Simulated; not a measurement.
# RbInTe2: the cost of one run

Computed with an electronic-structure code (DFT PBE, scalar-relativistic, plane waves, PAW, unless a step's input says otherwise).

### 1 Starting point

It takes space group I4/mcm (No. 140, tetragonal). The conventional cell has a = 8.983 Å, b = 8.983 Å, c = 7.446 Å, α = 90.00°, β = 90.00°, γ = 90.00°. Rb (site symmetry 422) has 2 Rb at 3.72 Å and 8 Te at 3.82 Å as nearest neighbours. In (site symmetry -42m) has 4 Te at 2.84 Å as nearest neighbours. Around Te (site symmetry m2m) lie 2 In at 2.84 Å and 4 Rb at 3.82 Å.

Coordinates:

```
CELL_PARAMETERS angstrom
-4.49160 4.49160 3.72300
4.49160 -4.49160 3.72300
4.49160 4.49160 -3.72300
ATOMIC_POSITIONS crystal
Rb 0.25000 0.25000 0.00000
Rb 0.75000 0.75000 0.00000
In 0.75000 0.25000 0.50000
In 0.25000 0.75000 0.50000
Te 0.16842 0.33158 0.50000
Te 0.66842 0.16842 0.83685
Te 0.33158 0.83158 0.16315
Te 0.83158 0.66842 0.50000
```

Source of the structure: the Materials Project (structure only).

(A quick probe on a coarse mesh, which set the mesh and smearing, is not shown.)

### 3 The relaxation

input.yaml reads:

```yaml
crystal:
  lattice:
    - [-4.4915971004, 4.4915971004, 3.722995691]
    - [4.4915971004, -4.4915971004, 3.722995691]
    - [4.4915971004, 4.4915971004, -3.722995691]
  atoms:
    - { symbol: Rb, position: [0.25, 0.25, 0.0] }
    - { symbol: Rb, position: [0.75, 0.75, 0.0] }
    - { symbol: In, position: [0.75, 0.25, 0.5] }
    - { symbol: In, position: [0.25, 0.75, 0.5] }
    - { symbol: Te, position: [0.16842457, 0.33157543, 0.5] }
    - { symbol: Te, position: [0.66842457, 0.16842457, 0.83684914] }
    - { symbol: Te, position: [0.33157543, 0.83157543, 0.16315086] }
    - { symbol: Te, position: [0.83157543, 0.66842457, 0.5] }
basis:
  ecutwfc: 420
kpoints:
  mp_grid: { grid: [6, 6, 6] }
hamiltonian:
  xc: pbe
scf:
  occupations: { method: gaussian, width: 0.02 }
output:
  forces: true
  stress: true
  eigenvalues: true
  write_density: true
  write_potential: true
  elf: true
  volumetric_format: npy
relax:
  adjacent_minimum: "off"
  f_tol: 0.005
  max_steps: 80
  cell: { stress_tol: 0.05 }
```

On the command line:

```sh
dft run input.yaml --threads 4 --pin off --max-ram 9216MiB --backend cpu --events-out ev --progress --plain --runs-dir out
```

Q: Estimate wall time and peak memory on 4 threads of AMD EPYC 9R14 (Zen 4), shared host.

About 31 s, with a peak of 1.1 GiB.
